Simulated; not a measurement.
**CoSi8Ni3: a closer look at a trial structure**

This session takes a relaxed cell of CoSi8Ni3 and sets out to repeat the electronic structure at other levels of theory.

Program: an electronic-structure code. Level of theory: DFT PBE, scalar-relativistic, plane waves, PAW, unless a step names another level. These are calculated values, not measurements.

1 further run of the same task is left out (it didn't finish). Runs told in other sessions of the task aren't counted.

**1. The starting structure**

It takes space group P4/mmm (No. 123, tetragonal). The conventional cell has a = 3.837 Å, b = 3.837 Å, c = 10.753 Å, α = 90.00°, β = 90.00°, γ = 90.00°. Co (site symmetry 4/mmm) has 8 Si at 2.32 Å in its first shell of neighbours. Si (site symmetry 2mm) has 4 Ni at 2.33 to 2.35 Å in its first shell of neighbours. Si (site symmetry 2mm) is surrounded by 2 Co at 2.32 Å and 2 Ni at 2.37 Å and 6 Si at 2.63 to 2.71 Å. Ni (site symmetry 4mm) has 8 Si at 2.33 to 2.37 Å in its first shell of neighbours. Ni (site symmetry 4/mmm) has 8 Si at 2.35 Å in its first shell of neighbours.

As a file:

```
CELL_PARAMETERS angstrom
3.83678 0.00000 0.00000
0.00000 3.83678 0.00000
0.00000 0.00000 10.75346
ATOMIC_POSITIONS crystal
Co 0.50000 0.50000 0.50000
Si 0.50000 0.00000 0.87420
Si 0.00000 0.50000 0.12581
Si 0.50000 0.00000 0.37794
Si 0.00000 0.50000 0.62206
Si 0.50000 0.00000 0.12581
Si 0.00000 0.50000 0.37794
Si 0.50000 0.00000 0.62206
Si 0.00000 0.50000 0.87420
Ni 0.00000 0.00000 0.75156
Ni 0.50000 0.50000 0.00000
Ni 0.00000 0.00000 0.24844
```

The cell was relaxed beforehand at this level, from a generated guess; it needn't be the stable form of this composition. At a tolerance of 0.05 Å it has space group P4/mmm (No. 123); it has 13.19 Å³/atom, an uncorrected energy of -0.41 eV/atom over the elements and, on its mesh, gap none (metal).

**2. Level of theory: r2SCAN**

The input, input.yaml:

```yaml
crystal:
  lattice:
    - [3.83678, 0.0, 0.0]
    - [0.0, 3.83678, 0.0]
    - [0.0, 0.0, 10.753461]
  atoms:
    - { symbol: Co, position: [0.5, 0.5, 0.5] }
    - { symbol: Si, position: [0.5, 0.0, 0.874195] }
    - { symbol: Si, position: [0.0, 0.5, 0.125805] }
    - { symbol: Si, position: [0.5, 0.0, 0.377936] }
    - { symbol: Si, position: [0.0, 0.5, 0.622064] }
    - { symbol: Si, position: [0.5, 0.0, 0.125805] }
    - { symbol: Si, position: [0.0, 0.5, 0.377936] }
    - { symbol: Si, position: [0.5, 0.0, 0.622064] }
    - { symbol: Si, position: [0.0, 0.5, 0.874195] }
    - { symbol: Ni, position: [0.0, 0.0, 0.751557] }
    - { symbol: Ni, position: [0.5, 0.5, 0.0] }
    - { symbol: Ni, position: [0.0, 0.0, 0.248443] }
basis:
  ecutwfc: 500
kpoints:
  mp_grid: { grid: [10, 10, 4] }
  band_path:
    path:
      - [[0.0, 0.0, 0.0], [0.0, 0.5, 0.0], [0.5, 0.5, 0.0], [0.0, 0.0, 0.0], [0.0, 0.0, 0.5], [0.0, 0.5, 0.5], [0.5, 0.5, 0.5], [0.0, 0.0, 0.5]]
      - [[0.0, 0.5, 0.0], [0.0, 0.5, 0.5]]
      - [[0.5, 0.5, 0.0], [0.5, 0.5, 0.5]]
    npoints: 10
hamiltonian:
  xc: r2scan
scf:
  occupations: { method: gaussian, width: 0.1 }
  n_extra_bands: 30
output:
  forces: true
  stress: true
  eigenvalues: true
  populations: true
  dos: { projected: true, de: 0.02, nscf_kmesh: { grid: [12, 12, 5] } }
  bader: false
  write_density: true
  write_potential: true
  elf: true
  volumetric_format: npy
```

The run is started by

```
$ dft run input.yaml --threads 4 --pin off --max-ram 8192MiB --backend cpu --events-out ev --progress --plain --runs-dir out
```

Log:

```text
Warning: RAYON_NUM_THREADS=4 ignored (pool sized by the plan → 4); use --threads N
scf.n_extra_bands = 30 over 52 filled bands (N_el = 103.0): the run solves 82 bands
Engine: dft, aarch64-unknown-linux-gnu
Pseudopotentials: kind: paw
Pseudopotential: Co, paw, valence charge 17, recommended cutoff 500 eV (meta_gga), Co.paw
Pseudopotential: Si, paw, valence charge 4, recommended cutoff 500 eV (meta_gga), Si.paw
Pseudopotential: Ni, paw, valence charge 18, recommended cutoff 500 eV (meta_gga), Ni.paw
Functional definition: r2SCAN
  parameter k0 = 0.174
  parameter k1 = 0.065
  parameter a1 = 4.9479
  exchange = r2scan_x(k0 = k0, k1 = k1, a1 = a1)
  correlation = r2scan_c
Crystal: 12 atoms, lattice volume = 158.300 Å³
Basis set: ecut = 500 eV, 3951 PW (Γ), exchange–correlation on 120×120×320 points (64 copies of the dense FFT grid, shifted against one another)
Bands: 82, of which v1, the nominal top of the filled ones, is band 52 counted from 1 (51 counted from 0)
Symmetry: 16 space group operations
Space group: P4/mmm (ITA 123), of the structure as read, at distance tolerance 5.4e-5 Å
k-points: 63 of 400
Non-local potential: Co, projectors of the file, l = 0: 3, l = 1: 2, l = 2: 3, l = 3: 1
Non-local potential: Si, projectors of the file, l = 0: 2, l = 1: 2, l = 2: 2
Non-local potential: Ni, projectors of the file, l = 0: 3, l = 1: 2, l = 2: 3, l = 3: 1
PAW form: soft (Blöchl's): semilocal exchange-correlation on the pseudo side does not see the compensation charge
PAW frozen core: Co, regenerated for the run's functional (the file was generated under x = pbe(κ = 0.804, μ = 0.2195149727645171), c = pbe(β = 0.06672455060314922))
PAW frozen core: Si, regenerated for the run's functional (the file was generated under x = pbe(κ = 0.804, μ = 0.2195149727645171), c = pbe(β = 0.06672455060314922))
PAW frozen core: Ni, regenerated for the run's functional (the file was generated under x = pbe(κ = 0.804, μ = 0.2195149727645171), c = pbe(β = 0.06672455060314922))
PAW one-centre angular grid: Co, 590 points (default); XC on 160 Gauss nodes
PAW one-centre angular grid: Si, 302 points (default); XC on 160 Gauss nodes
PAW one-centre angular grid: Ni, 590 points (default); XC on 160 Gauss nodes
Initial density: superposition of atomic densities (neutral atoms: chi_scale 0, normalization atom), corrected by the library's trained network
Initial wavefunctions: pseudopotential atomic-orbital guess
Functional: x = r2scan, c = r2scan; τ floored in thin density (d = 2e-4 eV/Å³)
SCF iter   1: F=—  HF=-27784.362253 eV  |F-HF|=—  |Δ(HF+E_count)|=         —  Δρ=1.34e-2  dr2=3.12e-1  dr2_τ=2.62e-1  ethr=1.77e-3  ⟨swp⟩=5.6  Hψ=22011  notcnv=0  defer=644
preconditioner: auto → Kerker (q_TF=auto, 2.540 Å⁻¹)  [metal: Δε(μ)=0.024 eV  Ē_g=11.227 eV  σ=0.100 eV  W_gap=0.13  n_scr=48 (ndim 8)  ℏωp=24.9 eV  f_vac=0.001  D(μ)=1.75/eV (n_scr^D=4)]
SCF iter   2: F=—  HF=-27784.680368 eV  |F-HF|=—  |Δ(HF+E_count)|=   3.18e-1  Δρ=1.62e-2  dr2=2.37e-1  dr2_τ=1.59e-3  ethr=3.03e-4  ⟨swp⟩=2.0  Hψ=8629  notcnv=0  defer=1468
SCF iter   3: F=—  HF=-27784.655273 eV  |F-HF|=—  |Δ(HF+E_count)|=   2.51e-2  Δρ=7.02e-3  dr2=8.61e-2  dr2_τ=3.06e-4  ethr=2.30e-4  ⟨swp⟩=2.0  Hψ=5690  notcnv=0  defer=1468
SCF iter   4: F=—  HF=-27784.653049 eV  |F-HF|=—  |Δ(HF+E_count)|=   2.22e-3  Δρ=7.02e-3  dr2=6.38e-2  dr2_τ=2.75e-4  ethr=8.36e-5  ⟨swp⟩=2.0  Hψ=5384  notcnv=0  defer=1466
SCF iter   5: F=—  HF=-27784.647069 eV  |F-HF|=—  |Δ(HF+E_count)|=   5.98e-3  Δρ=1.40e-3  dr2=2.35e-3  dr2_τ=9.33e-5  ethr=6.20e-5  ⟨swp⟩=1.9  Hψ=5657  notcnv=0  defer=1463
SCF iter   6: F=—  HF=-27784.647622 eV  |F-HF|=—  |Δ(HF+E_count)|=   5.52e-4  Δρ=2.26e-3  dr2=6.28e-3  dr2_τ=6.63e-5  ethr=2.28e-6  ⟨swp⟩=2.1  Hψ=6561  notcnv=0  defer=1463
SCF iter   7: F=—  HF=-27784.647212 eV  |F-HF|=—  |Δ(HF+E_count)|=   4.10e-4  Δρ=1.03e-3  dr2=1.35e-3  dr2_τ=4.52e-5  ethr=2.28e-6  ⟨swp⟩=2.0  Hψ=5203  notcnv=0  defer=1463
SCF iter   8: F=—  HF=-27784.647103 eV  |F-HF|=—  |Δ(HF+E_count)|=   1.09e-4  Δρ=2.16e-4  dr2=6.72e-5  dr2_τ=1.29e-6  ethr=1.31e-6  ⟨swp⟩=1.8  Hψ=4152  notcnv=0  defer=1463
SCF iter   9: F=—  HF=-27784.647139 eV  |F-HF|=—  |Δ(HF+E_count)|=   3.59e-5  Δρ=9.59e-5  dr2=2.05e-5  dr2_τ=2.23e-7  ethr=6.52e-8  ⟨swp⟩=2.0  Hψ=6809  notcnv=0  defer=1463
SCF iter  10: F=—  HF=-27784.647140 eV  |F-HF|=—  |Δ(HF+E_count)|=   9.28e-7  Δρ=3.69e-5  dr2=2.59e-6  dr2_τ=3.10e-8  ethr=1.99e-8  ⟨swp⟩=2.0  Hψ=5606  notcnv=0  defer=1463
SCF iter  11: F=—  HF=-27784.647140 eV  |F-HF|=—  |Δ(HF+E_count)|=   1.96e-8  Δρ=1.99e-5  dr2=6.28e-7  dr2_τ=4.82e-9  ethr=2.51e-9  ⟨swp⟩=1.0  Hψ=3702  notcnv=0  defer=1463
SCF iter  12: F=—  HF=-27784.647140 eV  |F-HF|=—  |Δ(HF+E_count)|=   2.28e-8  Δρ=1.10e-5  dr2=1.54e-7  dr2_τ=1.08e-9  ethr=6.09e-10  ⟨swp⟩=2.0  Hψ=4766  notcnv=0  defer=1463
SCF iter  13: F=-27784.647140 eV  HF=-27784.647140 eV  |F-HF|=2.00e-8  |Δ(HF+E_count)|=   1.17e-8  Δρ=4.00e-6  dr2=2.25e-8  dr2_τ=5.64e-10  ethr=9.71e-11  ⟨swp⟩=16.5  Hψ=41200  notcnv=0
SCF 1 converged in 13 iterations: F = -27784.647140 eV  dr2 = 2.25e-8
NSCF: frozen V_eff on 93 k-points
NSCF: frozen V_eff on 84 k-points
SCF converged after 13 iterations
Free energy (F): -27784.647140 eV
Harris-Foulkes:  -27784.647140 eV  (|F-HF|=2.00e-8)
Internal energy: -27784.637748 eV  (E = F + TS)
E sigma→0 (E₀):  -27784.642444 eV
Entropy (-TS):   -0.009392 eV (-0.783 meV/atom)
Fermi energy:    13.064857 eV
--- Per-component energies (eV) ---
  E_band       = -1435.286061
  E_kinetic    = 1656.196140
  E_local      = -18881.639009  (includes V_loc(G=0)·N_el)
  E_nonlocal   = 2541.739519
  E_hartree    = 8190.896615
  E_xc         = -821.720606
  E_vxc        = -1006.422512  (∫ρ·V_xc dr)
  E_paw        = -10598.644727  (= ΣΔE_a)
  E_vpaw       = -2186.963875  (= ΣTr[D̂ρ^β])
  E_aug_tail   = 0.000826  (compensation charges beyond the density's cutoff)
  E_vtau       = 60.026998  (kinetic-family band-sum trace: ∫τ·v_τ [+ j·A + Jᵃ·Aᵃ] dr)
  E_ewald      = -9869.659630
  E_core_change = -1.806876  (= ΣΔE_core)
  E_smearing   = -0.009392  (= −TS)
  E_closure    = -0.000000  (closes the sum)
  Σ components = -27784.647140   (vs F -27784.647140, Δ=0.00e0)
--- Forces (eV/Å), atoms counted from 1 ---
  atom   1  Co     0.00000000    -0.00000000    -0.00000000
  atom   2  Si     0.00000000     0.00000000    -0.02198141
  atom   3  Si     0.00000000     0.00000000     0.02198141
  atom   4  Si     0.00000000     0.00000000     0.03238113
  atom   5  Si     0.00000000     0.00000000    -0.03238113
  atom   6  Si    -0.00000000     0.00000000     0.02198141
  atom   7  Si    -0.00000000     0.00000000     0.03238113
  atom   8  Si    -0.00000000     0.00000000    -0.03238113
  atom   9  Si    -0.00000000     0.00000000    -0.02198141
  atom  10  Ni    -0.00000000     0.00000000     0.06206440
  atom  11  Ni     0.00000000    -0.00000000    -0.00000000
  atom  12  Ni     0.00000000     0.00000000    -0.06206440
  max |Σ_I F_I| component: 4.86e-17 eV/Å
--- Stress (GPa, compression-positive) ---
       -5.392527      -0.000000      -0.000000
       -0.000000      -5.392527       0.000000
       -0.000000       0.000000      -5.397319
  P = ⅓ Tr σ = -5.3941 GPa (-53.941 kbar)
--- Band table (eV; the first three rows and the last of 63) ---
  k-point 0: bands = ["-95.2911", "-95.1864", "-95.1864", "-85.7556", "-54.2266", "-54.1942", "-54.1942", "-54.1132", "-54.1132", "-54.0933", "-54.0933", "-54.0933", "-54.0933", "-47.6165", "-47.6165", "-47.5884", "-1.3456", "-0.0468", "-0.0187", "2.9835", "4.7650", "5.5606", "6.4854", "6.4931", "7.6859", "7.6859", "7.8179", "7.8527", "7.8527", "8.1884", "8.1884", "8.3894", "8.3894", "8.5351", "8.6128", "9.4505", "9.5144", "9.6749", "9.6778", "9.6778", "9.7755", "9.9539", "10.7533", "11.2995", "11.2995", "11.5209", "11.6704", "11.6704", "11.7790", "12.7913", "12.8809", "13.2622", "13.5442", "14.8043", "15.2430", "15.2669", "15.2669", "15.3358", "15.5658", "15.5658", "15.6331", "15.7324", "18.2168", "18.2168", "18.5414", "18.6165", "18.7671", "19.3409", "19.3409", "19.4661", "19.4661", "20.3508", "20.4970", "20.7043", "20.8981", "21.2771", "21.5268", "21.5268", "21.6198", "21.6198", "22.1550", "22.1550"]
  k-point 1: bands = ["-95.2911", "-95.1864", "-95.1864", "-85.7556", "-54.2266", "-54.1942", "-54.1942", "-54.1132", "-54.1132", "-54.0933", "-54.0933", "-54.0933", "-54.0933", "-47.6165", "-47.6165", "-47.5884", "-1.2654", "-0.5947", "0.6778", "2.4250", "5.4229", "5.6199", "6.1108", "6.9225", "7.6825", "7.6825", "7.6924", "7.7278", "7.8641", "7.8641", "8.1964", "8.1964", "8.3541", "8.3541", "9.0508", "9.4539", "9.5114", "9.6619", "9.7854", "9.7988", "9.7988", "9.9142", "10.7529", "10.8163", "10.8163", "10.8302", "12.2878", "12.2878", "12.7897", "12.9043", "12.9487", "13.1341", "13.6613", "14.2603", "14.2603", "14.8058", "15.2041", "15.3990", "15.4993", "15.9431", "16.6873", "16.6873", "17.3425", "17.6279", "18.3280", "18.3280", "18.7608", "18.7608", "19.9360", "19.9360", "20.1237", "20.1237", "20.1948", "20.3575", "20.6555", "20.9793", "21.2360", "21.4882", "21.7380", "21.7380", "23.2056", "23.3922"]
  k-point 2: bands = ["-95.2911", "-95.1864", "-95.1864", "-85.7556", "-54.2266", "-54.1942", "-54.1942", "-54.1132", "-54.1132", "-54.0933", "-54.0933", "-54.0933", "-54.0933", "-47.6165", "-47.6165", "-47.5884", "-1.0797", "-0.9419", "1.4381", "1.6050", "5.7498", "5.8711", "6.5528", "6.6171", "7.2946", "7.4189", "7.6793", "7.6793", "7.8757", "7.8757", "8.2095", "8.2095", "8.3145", "8.3145", "9.2401", "9.4576", "9.4810", "9.6503", "9.7937", "9.8669", "9.9913", "9.9913", "10.4678", "10.4678", "10.5933", "10.7525", "12.7883", "12.9562", "13.0123", "13.0123", "13.0186", "13.4086", "13.4086", "13.7332", "14.2573", "14.4270", "14.8243", "15.1800", "16.1993", "16.2783", "16.5626", "16.5850", "17.9407", "17.9407", "17.9494", "17.9494", "18.7285", "18.7285", "18.7872", "18.7872", "20.3651", "20.6197", "20.7915", "20.7915", "21.0855", "21.0855", "21.0876", "21.1540", "21.6140", "21.9228", "22.8369", "22.8754"]
  k-point 62: bands = ["-95.2911", "-95.1864", "-95.1864", "-85.7556", "-54.2265", "-54.1948", "-54.1948", "-54.1131", "-54.1131", "-54.0938", "-54.0938", "-54.0938", "-54.0938", "-47.6176", "-47.6176", "-47.5880", "3.0419", "3.0419", "3.1536", "3.1536", "4.8533", "4.8533", "4.9413", "4.9629", "5.0428", "5.0428", "5.0453", "5.2807", "7.2674", "7.2896", "7.3671", "7.5266", "8.8443", "8.8443", "8.9454", "8.9454", "9.3547", "9.3958", "9.3958", "9.4589", "9.4591", "9.6807", "9.7782", "9.7990", "10.0180", "10.0180", "10.2346", "10.3168", "10.3622", "10.4492", "10.8912", "11.2514", "13.5322", "13.5322", "14.1076", "14.1076", "15.8019", "15.8296", "16.0203", "16.1894", "18.4696", "18.4696", "18.8388", "18.8388", "21.9745", "22.0197", "22.0367", "22.1876", "22.2395", "22.2412", "22.3640", "22.4823", "23.2867", "23.4039", "23.4610", "23.5120", "23.9781", "23.9781", "24.1482", "24.1482", "25.0809", "25.0809"]
--- Löwdin populations: 12 sites ---
  site symbol       q [e]
     0     Co     16.6785
     1     Si      4.0721
     2     Si      4.0721
     3     Si      4.0092
     4     Si      4.0092
     5     Si      4.0721
     6     Si      4.0092
     7     Si      4.0092
     8     Si      4.0721
     9     Ni     17.4955
    10     Ni     17.4864
    11     Ni     17.4955
  spilling = 0.014745 (of n_electrons = 103.000000)
```

Run time: 73 s. Hardware: 4 threads of Arm Neoverse V2, shared host; peak memory 1.6 GiB.

Site by site:

```
atom  Löwdin electrons
 Co1             16.68
 Si2              4.07
 Si3              4.07
 Si4              4.01
 Si5              4.01
 Si6              4.07
 Si7              4.01
 Si8              4.01
 Si9              4.07
Ni10             17.50
Ni11             17.49
Ni12             17.50
```

The Löwdin counts miss 1.52 of the 103 electrons, which the atomic orbitals do not span, so they are no charges.

From bands.tsv, the levels nearest the Fermi level at the path's corners, in eV from the Fermi level:

| point | band 49 | band 50 | band 51 | band 52 | band 53 | band 54 | band 55 | band 56 |
| --- | --- | --- | --- | --- | --- | --- | --- | --- |
| Γ | -1.29 | -0.27 | -0.18 | 0.20 | 0.48 | 1.74 | 2.18 | 2.20 |
| X | -1.46 | -1.31 | -1.11 | -0.87 | 1.23 | 1.41 | 2.11 | 2.16 |
| M | -2.62 | -2.44 | -2.17 | -1.79 | 0.12 | 0.12 | 1.90 | 1.90 |
| Γ | -1.29 | -0.27 | -0.18 | 0.20 | 0.48 | 1.74 | 2.18 | 2.20 |
| Z | -0.05 | -0.05 | -0.05 | 0.34 | 0.34 | 0.67 | 1.19 | 1.36 |
| R | -1.36 | -1.30 | -1.17 | -0.94 | 1.32 | 1.33 | 1.39 | 1.91 |
| A | -2.70 | -2.62 | -2.17 | -1.81 | 0.47 | 0.47 | 1.04 | 1.04 |
| Z | -0.05 | -0.05 | -0.05 | 0.34 | 0.34 | 0.67 | 1.19 | 1.36 |
| X | -1.46 | -1.31 | -1.11 | -0.87 | 1.23 | 1.41 | 2.11 | 2.16 |
| R | -1.36 | -1.30 | -1.17 | -0.94 | 1.32 | 1.33 | 1.39 | 1.91 |
| M | -2.62 | -2.44 | -2.17 | -1.79 | 0.12 | 0.12 | 1.90 | 1.90 |
| A | -2.70 | -2.62 | -2.17 | -1.81 | 0.47 | 0.47 | 1.04 | 1.04 |

States per cell in windows of 1 eV, from dos.tsv and pdos.tsv (zero at the Fermi level):

| from | to | total | Co 3d | Si 3s | Si 3p | Ni 3d |
| --- | --- | --- | --- | --- | --- | --- |
| -8 | -7 | 3.08 | 0.13 | 0.95 | 1.36 | 0.49 |
| -7 | -6 | 3.38 | 0.14 | 0.46 | 1.93 | 0.67 |
| -6 | -5 | 7.74 | 0.35 | 0.37 | 3.82 | 2.93 |
| -5 | -4 | 10.18 | 0.87 | 0.27 | 3.68 | 5.06 |
| -4 | -3 | 15.74 | 1.58 | 0.18 | 1.71 | 11.70 |
| -3 | -2 | 9.33 | 2.87 | 0.23 | 2.02 | 3.74 |
| -2 | -1 | 6.17 | 1.78 | 0.22 | 2.49 | 1.21 |
| -1 | 0 | 2.24 | 0.29 | 0.22 | 1.05 | 0.42 |
| 0 | 1 | 3.15 | 0.29 | 0.92 | 0.91 | 0.80 |
| 1 | 2 | 5.40 | 0.49 | 1.48 | 2.12 | 0.75 |
| 2 | 3 | 5.07 | 0.31 | 0.59 | 2.53 | 0.53 |
| 3 | 4 | 5.44 | 0.25 | 0.69 | 2.71 | 0.32 |
| 4 | 5 | 5.65 | 0.14 | 0.64 | 2.75 | 0.22 |
| 5 | 6 | 5.69 | 0.09 | 0.45 | 2.79 | 0.15 |

A further 45 or so states lie below the table's range.

Density in a lattice plane of the grid's cell (edges 3.84 and 10.75 Å, at 0.500 of the third edge), which holds Co and Si and Ni.

Ten even steps from '0' (0.03 e/Å³) to '9' (60.50 e/Å³):
```
00001000
00000000
00000000
00000000
00000000
00000000
00000000
00000000
00001000
00019100
00001000
00000000
00000000
00000000
00000000
00000000
00000000
00000000
00001000
00019100
```
Columns run along the first of these edges and rows up along the second, over one cell in 8 and 20 even steps from the bottom left corner. Atoms in the plane (fractional): Co at (0.50, 0.50), Si at (0.00, 0.13), Si at (0.00, 0.62), Si at (0.00, 0.38), Si at (0.00, 0.87), Ni at (0.50, 0.00).

ELF in the same plane.

Values, 12 rows by 6 columns:
```
0.28 0.72 0.36 0.21 0.36 0.72
0.25 0.35 0.29 0.14 0.29 0.35
0.67 0.41 0.06 0.01 0.06 0.41
0.26 0.36 0.30 0.15 0.30 0.36
0.26 0.72 0.35 0.21 0.35 0.72
0.66 0.49 0.36 0.98 0.36 0.49
0.26 0.72 0.35 0.21 0.35 0.72
0.26 0.36 0.30 0.15 0.30 0.36
0.67 0.41 0.06 0.01 0.06 0.41
0.25 0.35 0.29 0.14 0.29 0.35
0.28 0.72 0.36 0.21 0.36 0.72
0.67 0.48 0.27 0.73 0.27 0.48
```
Columns run along the first of these edges and rows up along the second, over one cell in 6 and 12 even steps from the bottom left corner. Atoms in the plane (fractional): Co at (0.50, 0.50), Si at (0.00, 0.13), Si at (0.00, 0.62), Si at (0.00, 0.38), Si at (0.00, 0.87), Ni at (0.50, 0.00).

Both are smooth fields of the valence electrons: close to the nuclei they are not physical.

Maxima of ELF outside the ion cores: 0.78 on the Si–Co line, 0.9 Å from Si; 0.78 on the Si–Ni line, 0.9 Å from Si.

**3. The levels side by side**

```
 level  gap (eV)  pressure (GPa)  CPU time  against the first
   PBE      0.00             0.0   2.9 min                × 1
r2SCAN      0.00            -5.4   4.8 min              × 1.7
```

All at the geometry relaxed with the first.

**4. Results**

| quantity | value |
| --- | --- |
| gap (r2SCAN) | none (metal) |
| states at the Fermi level (r2SCAN) | 1.77 per eV per cell |

In words: All levels find a metal. At this fixed cell r2SCAN gives -5.4 GPa, so it would relax to a smaller volume. Spin polarisation is off in the runs that give these values; a magnetic solution could lie lower.
